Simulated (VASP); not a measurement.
# GaN: forms and broadenings of the independent-particle spectrum

GaN, Fm-3m (no. 225), 2 atoms in the cell. PBE, independent-particle dielectric function; PAW potentials Ga_d, N (PBE set).

## Input

INCAR.step1:
```
  PREC = Accurate
  ENCUT = 460
  ISMEAR = 0
  SIGMA = 0.02
  EDIFF = 1E-8
  LASPH = True
  KPAR = 4
  LWAVE = False
  LCHARG = False
  LEPSILON = True
```

INCAR.step2, as INCAR.step1 but for:
```
- LWAVE = False
- LEPSILON = True
+ LWAVE = True
+ NBANDS = 41
```

INCAR.step3:
```
  PREC = Accurate
  ENCUT = 460
  ISMEAR = 0
  SIGMA = 0.02
  EDIFF = 1E-7
  LASPH = True
  KPAR = 4
  LWAVE = False
  LCHARG = False
  LOPTICS = True
  NBANDS = 41
  NEDOS = 2000
  CSHIFT = 0.1
  ALGO = None
  NELM = 1
  ISTART = 1
```

INCAR.step4, as INCAR.step3 but for:
```
+ LNABLA = True
```

INCAR.step5, as INCAR.step4 but for:
```
- LNABLA = True
+ LPEAD = True
+ IPEAD = 1
```

INCAR.step6, as INCAR.step5 but for:
```
- IPEAD = 1
+ IPEAD = 3
```

INCAR.step7 changes the same tag again: IPEAD = 4.

INCAR.step8, as INCAR.step7 but for:
```
- CSHIFT = 0.1
- LPEAD = True
- IPEAD = 4
+ CSHIFT = 0.05
```

INCAR.step9, as INCAR.step8 but for:
```
- CSHIFT = 0.05
+ CSHIFT = 0.03
```

INCAR.step10 changes the same tag again: CSHIFT = 0.5.

INCAR.step11, as INCAR.step10 but for:
```
- ISMEAR = 0
- CSHIFT = 0.5
+ ISMEAR = -5
+ CSHIFT = 0.1
```

INCAR.step12, as INCAR.step11 but for:
```
- ISMEAR = -5
- SIGMA = 0.02
+ ISMEAR = 0
+ SIGMA = 0.2
```

INCAR.step13, as INCAR.step12 but for:
```
- SIGMA = 0.2
+ SIGMA = 0.02
+ OMEGAMAX = 12
```

INCAR.step14, as INCAR.step13 but for:
```
- OMEGAMAX = 12
+ OMEGAMAX = 60
```

KPOINTS:
```
k-points
0
Gamma
  12 12 12
```

POSCAR:
```
GaN
1.0
    0.0000000000      2.1352350000      2.1352350000
    2.1352350000      0.0000000000      2.1352350000
    2.1352350000      2.1352350000      0.0000000000
Ga N
1 1
Direct
    0.0000000000      0.0000000000      0.0000000000
    0.5000000000      0.5000000000      0.5000000000
```

Commands (each step's output is kept before the next begins):
```
cat potpaw_PBE.64/Ga_d/POTCAR potpaw_PBE.64/N/POTCAR > POTCAR
cp INCAR.step1 INCAR
mpirun -np 4 vasp_std > vasp.out
rm WAVECAR CHG
cp INCAR.step2 INCAR
mpirun -np 4 vasp_std > vasp.out
cp INCAR.step3 INCAR
mpirun -np 4 vasp_std > vasp.out
cp INCAR.step4 INCAR
mpirun -np 4 vasp_std > vasp.out
cp INCAR.step5 INCAR
mpirun -np 4 vasp_std > vasp.out
cp INCAR.step6 INCAR
mpirun -np 4 vasp_std > vasp.out
cp INCAR.step7 INCAR
mpirun -np 4 vasp_std > vasp.out
cp INCAR.step8 INCAR
mpirun -np 4 vasp_std > vasp.out
cp INCAR.step9 INCAR
mpirun -np 4 vasp_std > vasp.out
cp INCAR.step10 INCAR
mpirun -np 4 vasp_std > vasp.out
cp INCAR.step11 INCAR
mpirun -np 4 vasp_std > vasp.out
cp INCAR.step12 INCAR
mpirun -np 4 vasp_std > vasp.out
cp INCAR.step13 INCAR
mpirun -np 4 vasp_std > vasp.out
cp INCAR.step14 INCAR
mpirun -np 4 vasp_std > vasp.out
```

## Result

- Direct gap on the mesh (eV): 2.36
- Gap on the mesh (eV): 0.39
- Bands: 41

One ground state, settings moved in the last step alone:

| Settings | ε at zero frequency | Mean energy of the absorption, weighted by Im ε (eV) | Time (s) |
|---|---|---|---|
| longitudinal form, CSHIFT 0.1 | 8.67 | 8.07 | 3 |
| transversal form (LNABLA) | 8.55 | 8.07 | 3 |
| finite differences (LPEAD), order 1 | 8.27 | 8.27 | 5 |
| finite differences (LPEAD), order 3 | 8.61 | 8.09 | 8 |
| finite differences (LPEAD), order 4 | 8.61 | 8.09 | 9 |
| CSHIFT 0.5 | 8.61 | 8.18 | 4 |
| tetrahedron method | 8.43 | 8.21 | 5 |
| SIGMA 0.2 | 8.65 | 8.08 | 4 |
| OMEGAMAX 12, which cuts the spectrum short | 7.97 | – | 4 |
| OMEGAMAX 60 | 8.65 | 8.07 | 3 |

The mean energy covers the spectrum up to 20 eV.

On the same mesh, density-functional perturbation theory with local fields gives ε = 8.50.

Limits: this is another structure than the stable one of the compound; the 12×12×12 mesh is coarse for a spectrum: peaks stand apart that a denser mesh merges.

VASP 6.6.1 took 160 s on 4 cores (Intel Xeon Platinum 8259CL @ 2.50GHz (Skylake/Cascade Lake)), a shared host.
